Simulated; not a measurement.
## What a trial cell of GeS relaxes into

All numbers below come from DFT PBE, scalar-relativistic, plane waves, PAW. Cutoff 420 eV, Gaussian smearing, Γ-centred meshes. Cell and atoms relax first on a coarse mesh and then on a finer one. In between, the cell is made exact in the group found at 0.06 Å. In metals the finer mesh still leaves noise of several meV/atom or more. The steps can't lower the symmetry of their start. No spin polarisation.

The cell of GeS is invented: 3-connected net, two elements alternating (P4_132, No. 213). The dimensions are guesses.

```
CELL_PARAMETERS angstrom
6.00106 0.00000 0.00000
0.00000 6.00106 0.00000
0.00000 0.00000 6.00106
ATOMIC_POSITIONS crystal
Ge 0.87500 0.87500 0.87500
Ge 0.62500 0.12500 0.37500
Ge 0.12500 0.37500 0.62500
Ge 0.37500 0.62500 0.12500
S 0.37500 0.37500 0.37500
S 0.12500 0.62500 0.87500
S 0.62500 0.87500 0.12500
S 0.87500 0.12500 0.62500
```

Formation energies are uncorrected and refer to the elements' standard structures at the same level.

Q: What does it relax into?

A: The symmetry stays P4_132 (No. 213). The volume per atom grows by 52.6 %, from 27.0 to 41.2 Å³. The shortest distance goes from 2.12 Å (Ge–S) to 2.44 Å (Ge–S). The energy falls by about 0.65 eV/atom (the start's value is from the coarse mesh). Conventional cell: a = 6.909 Å. Ge has 3 S at 2.44 Å; S has 3 Ge at 2.44 Å.

```cif
data_structure
_symmetry_space_group_name_H-M 'P4_132'
_symmetry_Int_Tables_number 213
_cell_length_a 6.9087
_cell_length_b 6.9087
_cell_length_c 6.9087
_cell_angle_alpha 90.000
_cell_angle_beta 90.000
_cell_angle_gamma 90.000
_cell_volume 329.76
loop_
_atom_site_label
_atom_site_type_symbol
_atom_site_symmetry_multiplicity
_atom_site_Wyckoff_symbol
_atom_site_fract_x
_atom_site_fract_y
_atom_site_fract_z
_atom_site_occupancy
Ge1 Ge 4 b 0.87500 0.87500 0.87500 1
S1 S 4 a 0.37500 0.37500 0.37500 1
```

Q: How does it come out in energy, and is it a metal?

A:

| Item | Value |
| --- | --- |
| Energy over the elements | +0.25 eV/atom |
| Gap on the 6×6×6 mesh of the 8-atom cell | 0 eV (the bands overlap slightly) |

It can't be a ground state, since the elements alone are lower.

The last run used Gaussian smearing of 0.10 eV. The zero gap may come from the functional, which often closes small gaps. The reference form of S is held partly by dispersion forces, which this level lacks. Symmetry constrained the relaxation, so the result can be a saddle point. In all, the 3 runs took 4.2 min on 1 thread of Arm Neoverse V1, on a shared host.
